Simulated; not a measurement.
Computed with an electronic-structure code, DFT PBE, scalar-relativistic, plane waves, PAW. Settings: cutoff 420 eV, Γ-centred meshes spaced at most about 0.3 Å⁻¹, and about 0.25 Å⁻¹ or finer for metals (2π included), Gaussian smearing. No spin polarisation in the final relaxations.

These are static total energies at zero pressure. All come from trial cells, and lower structures may exist.

**Question.** Order these relaxed structures of ScAsS by energy, lowest first, with the energy over the lowest of them.
A.

```cif
data_structure
_symmetry_space_group_name_H-M 'P2'
_symmetry_Int_Tables_number 3
_cell_length_a 3.6425
_cell_length_b 3.9632
_cell_length_c 8.9005
_cell_angle_alpha 90.000
_cell_angle_beta 100.478
_cell_angle_gamma 90.000
_cell_volume 126.34
loop_
_atom_site_label
_atom_site_type_symbol
_atom_site_symmetry_multiplicity
_atom_site_Wyckoff_symbol
_atom_site_fract_x
_atom_site_fract_y
_atom_site_fract_z
_atom_site_occupancy
Sc1 Sc 2 e 0.89696 0.51704 0.78556 1
As1 As 2 e 0.33574 0.02233 0.70515 1
S1 S 1 b 0.00000 0.32021 0.50000 1
S2 S 1 c 0.50000 0.60059 0.00000 1
```

B.

```cif
data_structure
_symmetry_space_group_name_H-M 'P3m1'
_symmetry_Int_Tables_number 156
_cell_length_a 3.4719
_cell_length_b 3.4719
_cell_length_c 6.8408
_cell_angle_alpha 90.000
_cell_angle_beta 90.000
_cell_angle_gamma 120.000
_cell_volume 71.41
loop_
_atom_site_label
_atom_site_type_symbol
_atom_site_symmetry_multiplicity
_atom_site_Wyckoff_symbol
_atom_site_fract_x
_atom_site_fract_y
_atom_site_fract_z
_atom_site_occupancy
Sc1 Sc 1 a 0.00000 0.00000 0.04161 1
As1 As 1 c 0.66667 0.33333 0.71549 1
S1 S 1 b 0.33333 0.66667 0.24290 1
```

C.

```cif
data_structure
_symmetry_space_group_name_H-M 'P4/mmm'
_symmetry_Int_Tables_number 123
_cell_length_a 3.5508
_cell_length_b 3.5508
_cell_length_c 5.1807
_cell_angle_alpha 90.000
_cell_angle_beta 90.000
_cell_angle_gamma 90.000
_cell_volume 65.32
loop_
_atom_site_label
_atom_site_type_symbol
_atom_site_symmetry_multiplicity
_atom_site_Wyckoff_symbol
_atom_site_fract_x
_atom_site_fract_y
_atom_site_fract_z
_atom_site_occupancy
Sc1 Sc 1 a 0.00000 0.00000 0.00000 1
As1 As 1 d 0.50000 0.50000 0.50000 1
S1 S 1 c 0.50000 0.50000 0.00000 1
```

D.

```cif
data_structure
_symmetry_space_group_name_H-M 'P4/mmm'
_symmetry_Int_Tables_number 123
_cell_length_a 3.8819
_cell_length_b 3.8819
_cell_length_c 4.8444
_cell_angle_alpha 90.000
_cell_angle_beta 90.000
_cell_angle_gamma 90.000
_cell_volume 73.00
loop_
_atom_site_label
_atom_site_type_symbol
_atom_site_symmetry_multiplicity
_atom_site_Wyckoff_symbol
_atom_site_fract_x
_atom_site_fract_y
_atom_site_fract_z
_atom_site_occupancy
Sc1 Sc 1 c 0.50000 0.50000 0.00000 1
As1 As 1 a 0.00000 0.00000 0.00000 1
S1 S 1 d 0.50000 0.50000 0.50000 1
```

**Answer.** A (0 meV/atom), B (186 meV/atom), D (366 meV/atom), C (381 meV/atom). Forms: A P2; B P3m1; D P4/mmm; C P4/mmm. Counting As or S atoms around Sc (for each partner element, those within 1.25 times its shortest distance or 1.15 times the sum of covalent radii, where it is the nearest in units of that sum or under 1.3; a plus sign parts groups by distance over the sum of covalent radii): A has Sc 7; B has Sc 3+3; D has Sc 6; C has Sc 4+8.

The k mesh leaves some 4 meV/atom of noise in the energy of each metallic cell. No dispersion correction is applied, so the spacing and binding between layers, chains or molecules are poorly described (P3m1), and this can change margins and order among such cells. Cells relaxed within their symmetry can be saddle points. The P2 cell of ScAsS came from shaking the P4/mmm one. Some candidate types were left out of the draw beforehand, so a known form may be missing.

Run times: 4 of the runs behind this (PBE cell relaxation; inputs of 3 to 6 atoms) took 88 s to 3.8 min of wall time each, on one thread of Intel Xeon at 2.5 GHz (Skylake/Cascade Lake). Launch command: `dft run input.yaml --threads 1 --pin off --max-ram 2560MiB --backend cpu --events-out ev --progress --plain --runs-dir out`. The hosts were shared, and the program was a development build.
